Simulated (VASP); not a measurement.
# ZnSnN2 in VASP: how settings move the PBE single point

The PBE single point of ZnSnN2 as one 4-atom ordering on the zincblende lattice, under -5.0 % biaxial strain in x and y, free along z is repeated with altered inputs. Which of them can be trusted? This is a trial cell built on a prototype, not taken from a measured structure, and it needn't be the compound's ground state.

Program: VASP 6.6.1. PAW datasets, plane waves. Spin-unpolarised throughout. Whether this structure exists isn't addressed.

### Step 1. The system as given

The cell comes from an earlier relaxation with r2SCAN in another program, then strained, with the atoms relaxed again.

Space group R3m (No. 160), trigonal; a = 3.218 Å, c = 16.947 Å in the conventional setting, 12.67 Å³ an atom. Zn has 4 N at 1.97–2.08 Å; Sn has 4 N at 2.00–2.07 Å; N has 3 Zn at 1.97 Å and 1 Sn at 2.00 Å; N has 3 Sn at 2.07 Å and 1 Zn at 2.08 Å.

Coordinates:

```cif
data_structure
_symmetry_space_group_name_H-M 'P 1'
_symmetry_Int_Tables_number 1
_cell_length_a 5.9468
_cell_length_b 5.9468
_cell_length_c 5.9468
_cell_angle_alpha 31.400
_cell_angle_beta 31.400
_cell_angle_gamma 31.400
_cell_volume 50.67
loop_
_atom_site_label
_atom_site_type_symbol
_atom_site_fract_x
_atom_site_fract_y
_atom_site_fract_z
_atom_site_occupancy
Zn1 Zn 0.00257 0.00257 0.00257 1
Sn1 Sn 0.49282 0.49282 0.49282 1
N1 N 0.37502 0.37502 0.37502 1
N2 N 0.87960 0.87960 0.87960 1
```

### Step 2. The reference run

INCAR

```
ENCUT = 520.000000
SIGMA = 0.020000
EDIFF = 1.00e-07
GGA = PE
PREC = Accurate
IBRION = -1
ISIF = 2
ISMEAR = -1
NBANDS = 26
NELM = 120
NSW = 0
LASPH = .TRUE.
LCHARG = .FALSE.
LWAVE = .FALSE.
LREAL = .FALSE.
```

KPOINTS

```
KPOINTS created by Atomic Simulation Environment
0
Gamma
8 8 8
0 0 0
```

POSCAR

```
Zn Sn N
 1.0000000000000000
     1.6091965652812570    0.9290700701274882    5.6490733431027413
    -1.6091965652812570    0.9290700701274882    5.6490733431027413
     0.0000000000000000   -1.8581401403049758    5.6490733430945186
 Zn  Sn  N
   1   1   2
Cartesian
  1.6091965652812565  0.9290700701273598  5.6925847007992862
  0.0000000000000000 -0.0000000000246408  8.3519336385371066
 -0.0000000000000000 -0.0000000000187505  6.3554947954471741
 -0.0000000000000000 -0.0000000000439794 14.9066952629836162
```

A file KPOINTS_OPT adds named points for the levels; it doesn't enter the self-consistent loop.

Potentials: the recommended PBE PAW datasets, 36 valence electrons.

Started as:

```sh
$ mpirun -np 1 vasp_std
```

The closing lines of the self-consistent loop in OSZICAR:

```text
DAV:  14    -0.205797712901E+02   -0.11130E-06   -0.21280E-06  4246   0.235E-02    0.275E-03
DAV:  15    -0.205797716020E+02   -0.31186E-06   -0.72744E-07  3610   0.165E-02    0.132E-03
DAV:  16    -0.205797715658E+02    0.36128E-07   -0.14172E-07  2340   0.360E-03
   1 F= -.20579772E+02 E0= -.20579535E+02  d E =-.473621E-03
```

It took 3.9 min on 1 MPI rank of Intel Xeon Platinum 8488C, shared host; peak memory 0.37 GiB.

Values of the reference: energy (σ→0) -20.5795 eV, pressure 17.76 GPa, gap on the mesh -0.01 eV.

### Step 3. Try 1

INCAR is that of step 2.

KPOINTS

```
KPOINTS created by Atomic Simulation Environment
0
Monkhorst-Pack
8 8 8
0 0 0
```

POSCAR is that of step 2.

Started as:

```sh
$ mpirun -np 1 vasp_std
```

Standard output, without the iteration lines:

```text
POSCAR found type information on POSCAR ZnSnN
 POSCAR found :  3 types and       4 ions
 LDA part: xc-table for (Slater+PW92), standard interpolation
 POSCAR, INCAR and KPOINTS ok, starting setup
 FFT: planning ... GRIDC
 FFT: planning ... GRID_SOFT
 FFT: planning ... GRID
 WAVECAR not read
 entering main loop
```

OSZICAR:

```text
N       E                     dE             d eps       ncg     rms          rms(c)
DAV:   1     0.311529021301E+03    0.31153E+03   -0.18175E+04  3186   0.218E+03
DAV:   2     0.148270011548E+02   -0.29670E+03   -0.28226E+03  3266   0.463E+02
DAV:   3    -0.234916481097E+02   -0.38319E+02   -0.37621E+02  3596   0.155E+02
DAV:   4    -0.248346793596E+02   -0.13430E+01   -0.13365E+01  3688   0.308E+01
DAV:   5    -0.248568332376E+02   -0.22154E-01   -0.22148E-01  3670   0.417E+00    0.143E+01
DAV:   6    -0.204155799583E+02    0.44413E+01   -0.89085E+00  4808   0.681E+01    0.760E+00
DAV:   7    -0.206341674718E+02   -0.21859E+00   -0.31137E+00  3202   0.126E+01    0.445E+00
DAV:   8    -0.206032714542E+02    0.30896E-01   -0.33415E-01  4310   0.627E+00    0.124E+00
DAV:   9    -0.205788213636E+02    0.24450E-01   -0.10258E-01  4782   0.462E+00    0.274E-01
DAV:  10    -0.205797233451E+02   -0.90198E-03   -0.12979E-02  3270   0.820E-01    0.186E-01
DAV:  11    -0.205799613550E+02   -0.23801E-03   -0.10515E-03  4088   0.242E-01    0.620E-02
DAV:  12    -0.205799800358E+02   -0.18681E-04   -0.17158E-04  3586   0.119E-01    0.167E-02
DAV:  13    -0.205799831086E+02   -0.30728E-05   -0.21640E-05  3466   0.346E-02    0.579E-03
DAV:  14    -0.205799837729E+02   -0.66428E-06   -0.12535E-06  3408   0.990E-03    0.221E-03
DAV:  15    -0.205799837616E+02    0.11289E-07   -0.21555E-07  3078   0.519E-03
   1 F= -.20579984E+02 E0= -.20579736E+02  d E =-.494791E-03
```

OUTCAR, selected sections:

```text
k-points           NKPTS =     60   k-points in BZ     NKDIM =     60   number of bands    NBANDS=     26

   NELECT =      36.0000    total number of electrons

   dimension x,y,z NGX =    48 NGY =   48 NGZ =   48
   dimension x,y,z NGXF=    96 NGYF=   96 NGZF=   96

  energy-cutoff  :      520.00
  volume of cell :       50.67
      direct lattice vectors                 reciprocal lattice vectors
     1.609196565  0.929070070  5.649073343     0.310714061  0.179390847  0.059006728
    -1.609196565  0.929070070  5.649073343    -0.310714061  0.179390847  0.059006728
     0.000000000 -1.858140140  5.649073343     0.000000000 -0.358781694  0.059006728

 k-points in reciprocal lattice and weights: KPOINTS created by Atomic Simulation Env
   0.06250000  0.06250000  0.06250000       0.004
   0.18750000  0.06250000  0.06250000       0.012
   0.31250000  0.06250000  0.06250000       0.012
   0.43750000  0.06250000  0.06250000       0.012
  -0.43750000  0.06250000  0.06250000       0.012
  -0.31250000  0.06250000  0.06250000       0.012
  -0.18750000  0.06250000  0.06250000       0.012
  -0.06250000  0.06250000  0.06250000       0.012
[... 52 more k-points ...]

 E-fermi :   7.1257

 k-point     1 :       0.0625    0.0625    0.0625
  band No.  band energies     occupation
      1     -15.3746      2.00000
      2     -15.3329      2.00000
      3     -15.3329      2.00000
      4     -14.9988      2.00000
      5     -14.9988      2.00000
      6     -10.5805      2.00000
      7      -7.6472      2.00000
      8      -1.4279      2.00000
      9       0.5237      2.00000
     10       0.5237      2.00000
     11       0.7293      2.00000
     12       1.3099      2.00000
     13       1.3099      2.00000
     14       4.2808      2.00000
     15       4.2808      2.00000
     16       5.4730      2.00000
     17       6.2830      2.00000
     18       7.1358      0.75130
     19       7.1358      0.75130
     20      10.5032      0.00000
     21      13.3908      0.00000
     22      14.9343      0.00000
     23      14.9343      0.00000
     24      15.5964      0.00000
     25      18.1183      0.00000
     26      18.1183      0.00000

 k-point     2 :       0.1875    0.0625    0.0625
  band No.  band energies     occupation
      1     -15.4087      2.00000
      2     -15.3023      2.00000
      3     -15.2959      2.00000
      4     -15.0269      2.00000
      5     -15.0034      2.00000
      6     -10.3301      2.00000
      7      -7.5561      2.00000
      8      -1.2064      2.00000
      9       0.4880      2.00000
     10       0.5760      2.00000
     11       0.7870      2.00000
     12       1.2695      2.00000
     13       1.3027      2.00000
     14       3.1999      2.00000
     15       4.0935      2.00000
     16       5.2453      2.00000
     17       6.0045      2.00000
     18       6.8799      1.99999
     19       7.5329      0.00000
     20      11.2839      0.00000
     21      12.9431      0.00000
     22      14.1892      0.00000
     23      15.0633      0.00000
     24      15.7394      0.00000
     25      17.1631      0.00000
     26      18.4547      0.00000

[... the tables of k-points 3 to 60 left out ...]

  Total        7.4722258      7.4722258      1.9255008      0.0000000      0.0000000      0.0000000
  in kB      236.2514793    236.2514793     60.8791040      0.0000000      0.0000000      0.0000000
  external PRESSURE =     177.7940209 kB  Pullay stress =       0.0000000 kB

 POSITION                                       TOTAL-FORCE (eV/Angst)
 -----------------------------------------------------------------------------------
     -0.00000     -0.00000      0.04351         0.000000      0.000000     -0.035416
      0.00000     -0.00000      8.35193         0.000000      0.000000     -0.062701
      0.00000     -0.00000      6.35549         0.000000      0.000000     -0.162610
      0.00000     -0.00000     14.90670         0.000000     -0.000000      0.260727
 -----------------------------------------------------------------------------------
    total drift:                                0.000000      0.000000      0.000835

  FREE ENERGIE OF THE ION-ELECTRON SYSTEM (eV)
  ---------------------------------------------------
  free  energy   TOTEN  =       -20.5799837616 eV

  energy  without entropy=      -20.5794889709  energy(sigma->0) =      -20.57973637
```

Wall time 4 min (1 MPI rank of Intel Xeon Platinum 8488C, shared host); peak memory 0.34 GiB.

Changed: shifted mesh. VASP runs to the end. Against the reference the energy moves by -0.1 meV/atom.

### Step 4. Try 2

Changes to INCAR since step 2:

```diff
@@ -9,3 +9,2 @@
 NBANDS = 26
-NELM = 120
 NSW = 0
@@ -15 +14,4 @@
 LREAL = .FALSE.
+ALGO = Damped
+TIME = 0.1
+NELM = 81
```

KPOINTS is that of step 2.

POSCAR is that of step 2.

Started as:

```sh
$ mpirun -np 1 vasp_std
```

Printed to the terminal (iteration lines stand in OSZICAR):

```text
POSCAR found type information on POSCAR ZnSnN
 POSCAR found :  3 types and       4 ions
 LDA part: xc-table for (Slater+PW92), standard interpolation
 POSCAR, INCAR and KPOINTS ok, starting setup
 FFT: planning ... GRIDC
 FFT: planning ... GRID_SOFT
 FFT: planning ... GRID
 WAVECAR not read
 entering main loop
 final diagonalization occupied
```

OSZICAR, shortened:

```text
N       E                     dE             d eps       ncg     rms           ort
DAV:   1     0.450860552970E+03    0.45086E+03   -0.16262E+04  1690   0.236E+03
DAV:   2     0.104456075666E+03   -0.34640E+03   -0.32909E+03  1690   0.540E+02
DAV:   3     0.234211430647E+01   -0.10211E+03   -0.97446E+02  1690   0.246E+02
DAV:   4    -0.201883070146E+02   -0.22530E+02   -0.22003E+02  1690   0.128E+02
DAV:   5    -0.244731826314E+02   -0.42849E+01   -0.42323E+01  1690   0.518E+01
SDA:   6    -0.120650186076E+02    0.12408E+02   -0.38155E+01  1690   0.382E+02   0.000E+00
DMP:   7    -0.153934296533E+02   -0.33284E+01   -0.38622E+01  1690   0.206E+02   0.285E+02
DMP:   8    -0.183979816747E+02   -0.30046E+01   -0.20445E+01  1690   0.669E+01   0.217E+02
DMP:   9    -0.197303474514E+02   -0.13324E+01   -0.57602E+00  1690   0.168E+01   0.643E+01
DMP:  10    -0.199618365281E+02   -0.23149E+00   -0.87196E-01  1690   0.158E+01  -0.111E+01
[... 30 lines left out ...]
DMP:  41    -0.205797677029E+02   -0.11849E-05   -0.11711E-05  1690   0.590E-05   0.915E-05
DMP:  42    -0.205797686863E+02   -0.98341E-06   -0.91603E-06  1690   0.417E-05   0.786E-05
DMP:  43    -0.205797694644E+02   -0.77815E-06   -0.67808E-06  1690   0.285E-05   0.619E-05
DMP:  44    -0.205797700450E+02   -0.58055E-06   -0.49714E-06  1690   0.204E-05   0.462E-05
DMP:  45    -0.205797704737E+02   -0.42866E-06   -0.37291E-06  1690   0.151E-05   0.350E-05
DMP:  46    -0.205797707883E+02   -0.31460E-06   -0.27974E-06  1690   0.108E-05   0.270E-05
DMP:  47    -0.205797710127E+02   -0.22441E-06   -0.20558E-06  1690   0.757E-06   0.205E-05
DMP:  48    -0.205797711678E+02   -0.15510E-06   -0.14723E-06  1690   0.521E-06   0.150E-05
DMP:  49    -0.205797712780E+02   -0.11023E-06   -0.10286E-06  1690   0.351E-06   0.107E-05
DMP:  50    -0.205797713595E+02   -0.81483E-07   -0.70101E-07  1690   0.231E-06   0.740E-06
   1 F= -.20579771E+02 E0= -.20579535E+02  d E =-.473615E-03
```

Parts of OUTCAR:

```text
k-points           NKPTS =     65   k-points in BZ     NKDIM =     65   number of bands    NBANDS=     26

   NELECT =      36.0000    total number of electrons

   dimension x,y,z NGX =    48 NGY =   48 NGZ =   48
   dimension x,y,z NGXF=    96 NGYF=   96 NGZF=   96

  energy-cutoff  :      520.00
  volume of cell :       50.67
      direct lattice vectors                 reciprocal lattice vectors
     1.609196565  0.929070070  5.649073343     0.310714061  0.179390847  0.059006728
    -1.609196565  0.929070070  5.649073343    -0.310714061  0.179390847  0.059006728
     0.000000000 -1.858140140  5.649073343     0.000000000 -0.358781694  0.059006728

 k-points in reciprocal lattice and weights: KPOINTS created by Atomic Simulation Env
   0.00000000  0.00000000  0.00000000       0.002
   0.12500000  0.00000000  0.00000000       0.012
   0.25000000  0.00000000  0.00000000       0.012
   0.37500000  0.00000000  0.00000000       0.012
   0.50000000  0.00000000  0.00000000       0.006
   0.12500000  0.12500000  0.00000000       0.012
   0.25000000  0.12500000  0.00000000       0.023
   0.37500000  0.12500000 -0.00000000       0.023
[... 57 more k-points ...]

 E-fermi :   7.1412

 k-point     1 :       0.0000    0.0000    0.0000
  band No.  band energies     occupation
      1     -15.3782      2.00000
      2     -15.3367      2.00000
      3     -15.3367      2.00000
      4     -15.0024      2.00000
      5     -15.0024      2.00000
      6     -10.5896      2.00000
      7      -7.6271      2.00000
      8      -1.4488      2.00000
      9       0.5310      2.00000
     10       0.5310      2.00000
     11       0.7124      2.00000
     12       1.3161      2.00000
     13       1.3161      2.00000
     14       4.2736      2.00000
     15       4.2736      2.00000
     16       5.7553      2.00000
     17       6.0237      2.00000
     18       7.1458      0.88707
     19       7.1458      0.88692
     20      10.5126      0.00000
     21      13.3887      0.00000
     22      14.9238      0.00000
     23      14.9238      0.00000
     24      15.6372      0.00000
     25      18.1086      0.00000
     26      18.1142      0.00000

 k-point     2 :       0.1250    0.0000    0.0000
  band No.  band energies     occupation
      1     -15.4123      2.00000
      2     -15.3061      2.00000
      3     -15.2997      2.00000
      4     -15.0305      2.00000
      5     -15.0071      2.00000
      6     -10.3460      2.00000
      7      -7.5179      2.00000
      8      -1.2431      2.00000
      9       0.4953      2.00000
     10       0.5855      2.00000
     11       0.7389      2.00000
     12       1.2680      2.00000
     13       1.3102      2.00000
     14       3.2065      2.00000
     15       4.0694      2.00000
     16       5.5607      2.00000
     17       5.8468      2.00000
     18       6.9117      1.99998
     19       7.4180      0.00000
     20      11.3114      0.00000
     21      12.8915      0.00000
     22      14.2329      0.00000
     23      15.0374      0.00000
     24      15.8789      0.00000
     25      17.0661      0.00000
     26      20.4592      0.00000

[... the tables of k-points 3 to 65 left out ...]

  Total        7.4754789      7.4754789      1.8999962      0.0000000      0.0000000      0.0000000
  in kB      236.3543354    236.3543354     60.0727189      0.0000000      0.0000000      0.0000000
  external PRESSURE =     177.5937966 kB  Pullay stress =       0.0000000 kB

 POSITION                                       TOTAL-FORCE (eV/Angst)
 -----------------------------------------------------------------------------------
     -0.00000     -0.00000      0.04351         0.000000      0.000000     -0.032082
      0.00000     -0.00000      8.35193         0.000000      0.000000     -0.076826
      0.00000     -0.00000      6.35549         0.000000      0.000000     -0.155330
      0.00000     -0.00000     14.90670         0.000000     -0.000000      0.264238
 -----------------------------------------------------------------------------------
    total drift:                                0.000000      0.000000      0.000980

  FREE ENERGIE OF THE ION-ELECTRON SYSTEM (eV)
  ---------------------------------------------------
  free  energy   TOTEN  =       -20.5797713595 eV

  energy  without entropy=      -20.5792977447  energy(sigma->0) =      -20.57953455
```

Run time: 7 min. Hardware: 1 MPI rank of Intel Xeon Platinum 8488C, shared host; peak memory 0.45 GiB.

Changed: ALGO = Damped, TIME = 0.1, NELM = 81. The run ends normally. Against the reference the energy moves by less than 0.1 meV/atom. The route differs and the result agrees.

### Step 5. Try 3

Changes to INCAR since step 2:

```diff
@@ -3,3 +3,2 @@
 EDIFF = 1.00e-07
-GGA = PE
 PREC = Accurate
@@ -15 +14,2 @@
 LREAL = .FALSE.
+METAGGA = RTPSS
```

KPOINTS

```
KPOINTS created by Atomic Simulation Environment
0
Gamma
10 10 10
0 0 0
```

POSCAR is that of step 2.

Started as:

```sh
$ mpirun -np 1 vasp_std
```

Printed to the terminal (iteration lines stand in OSZICAR):

```text
POSCAR found type information on POSCAR ZnSnN
 POSCAR found :  3 types and       4 ions
 -----------------------------------------------------------------------------
|                                                                             |
|                                                                             |
|     You enforced a specific xc type in the INCAR file but a different       |
|     I HOPE YOU KNOW WHAT YOU ARE DOING!                                     |
|                                                                             |
 -----------------------------------------------------------------------------

 LDA part: xc-table for (None), standard interpolation
 POSCAR, INCAR and KPOINTS ok, starting setup
 FFT: planning ... GRIDC
 FFT: planning ... GRID_SOFT
 FFT: planning ... GRID
 WAVECAR not read
 entering main loop
 hard stop encountered!  aborting job ...
 -----------------------------------------------------------------------------
|                                                                             |
|           W    W    AA    RRRRR   N    N  II  N    N   GGGG   !!!           |
|           W    W   A  A   R    R  NN   N  II  NN   N  G    G  !!!           |
|           W    W  A    A  R    R  N N  N  II  N N  N  G       !!!           |
|           W WW W  AAAAAA  RRRRR   N  N N  II  N  N N  G  GGG   !            |
|           WW  WW  A    A  R   R   N   NN  II  N   NN  G    G                |
|           W    W  A    A  R    R  N    N  II  N    N   GGGG   !!!           |
|                                                                             |
|     The electronic self-consistency was not achieved in the given           |
|     number of steps (NELM). The forces and other quantities evaluated       |
|     might not be reliable so examine the results carefully. If you find     |
|     spurious results, we suggest increasing NELM, if you were close to      |
|     convergence or switching to a different ALGO or adjusting the           |
|     density mixing parameters otherwise.                                    |
|                                                                             |
 -----------------------------------------------------------------------------

 soft stop encountered!  aborting job ...
```

OSZICAR:

```text
N       E                     dE             d eps       ncg     rms          rms(c)
DAV:   1     0.342888406861E+03    0.34289E+03   -0.18858E+04  6112   0.228E+03
DAV:   2     0.457568493529E+02   -0.29713E+03   -0.28408E+03  6130   0.493E+02
DAV:   3     0.295794925834E+01   -0.42799E+02   -0.41945E+02  7424   0.182E+02
DAV:   4     0.134207307537E+01   -0.16159E+01   -0.16062E+01  7148   0.382E+01
DAV:   5     0.132065213804E+01   -0.21421E-01   -0.21401E-01  7646   0.466E+00    0.171E+01
DAV:   6    -0.167598293484E+01   -0.29966E+01   -0.23582E+01  7396   0.883E+01    0.923E+00
DAV:   7    -0.408437523790E+00    0.12675E+01   -0.43519E+00  7622   0.194E+01    0.425E+00
DAV:   8    -0.481705858533E+00   -0.73268E-01   -0.71911E-01  6534   0.789E+00    0.171E+00
DAV:   9    -0.476776421614E+00    0.49294E-02   -0.38208E-02  7796   0.354E+00    0.873E-01
DAV:  10    -0.480771180875E+00   -0.39948E-02   -0.17345E-02  8558   0.165E+00    0.140E-01
DAV:  11    -0.480836112727E+00   -0.64932E-04   -0.21149E-03  7818   0.618E-01    0.783E-02
DAV:  12    -0.480890243357E+00   -0.54131E-04   -0.24651E-04  7722   0.205E-01    0.402E-02
```

Run time: 17 min. Hardware: 1 MPI rank of Intel Xeon Platinum 8488C, shared host.

Changed: METAGGA = RTPSS, mesh 10×10×10. The run was cut off at its time limit. The functional is now revTPSS, on datasets made with PBE.

### Step 6. All runs together

| run | changed | ending | energy change (meV/atom) | pressure (GPa) | gap on the mesh (eV; negative: overlap) | electronic steps | time | usable |
| --- | --- | --- | --- | --- | --- | --- | --- | --- |
| ref. | – | converged | 0 | 17.8 | -0.01 | 16 | 3.9 min | yes |
| 1 | shifted mesh | converged | -0.1 | 17.8 | -0.03 | 15 | 4 min | yes |
| 2 | ALGO = Damped, TIME = 0.1, NELM = 81 | converged | 0.0 | 17.8 | -0.01 | 50 | 7 min | yes |
| 3 | METAGGA = RTPSS, mesh 10×10×10 | timeout | – | – | – | 12 | 17 min | no |

What this shows: Of 3 altered inputs, 1 gave no result, 2 gave usable results. Among the usable ones with comparable energies, «shifted mesh» moves the energy most, by -0.1 meV/atom.
